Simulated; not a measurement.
# A Se vacancy in zincblende BeSe, 63 atoms, charge 0

All numbers come from an electronic-structure code (PAW, plane waves, no spin–orbit coupling) at the single k point (¼, ¼, ¼) without its symmetry partners. The atoms were relaxed with PBEsol in a fixed cell; other functionals are single points on those atoms unless said otherwise. The valence top and gap of the host come from its small cell on a dense mesh, with the band extrema sought between the mesh points, lined up by the mean potential, PBEsol gap 2.47 eV, HSE06 gap 3.44 eV.

Cell: a = 10.258 Å, b = 10.258 Å, c = 10.258 Å, α = 90.00°, β = 90.00°, γ = 90.00°.

Nearest atoms after relaxation, from the placed atom (for vacancies from the middle of the vacant sites): Be at 2.02 Å, Be at 2.02 Å, Be at 2.03 Å, Be at 2.03 Å, Se at 3.56 Å, Se at 3.56 Å, Se at 3.56 Å, Se at 3.57 Å.

Chemical potentials μ are those of reference phases of the elements at zero temperature by the same functional (the usual solids, diamond for C, grey Sn, and the molecules H2, N2, O2, F2, Cl2, Br2 and S8).

```tsv
functional	E(defect) − E(host) − Σ nμ + q·E_VBM (eV)	monopole (eV)	alignment (eV)	formation energy at E_F = VBM (eV)	moment (μB)	wall time, shared host
PBEsol	4.76	0.00	0.00	4.76	0 (no spin)	36 s on 8 threads of EPYC 7R43 (relaxation)
HSE06	5.19	0.00	0.00	5.19	0 (no spin)	4.5 min on 8 threads of EPYC 7R43
```

HSE06 one-electron levels near the gap (the ten most localised at most), from the host's valence top:

```
level (eV)  spin  filling  atoms sharing it  element of the atom with most weight
      0.59  both     2.00               8.7                                    Be
```

All elements are taken at their own reference at once; growth conditions shift these energies, within the limits that competing phases set.

One k point and a cell of this size can leave errors of several tenths of an eV in such numbers.
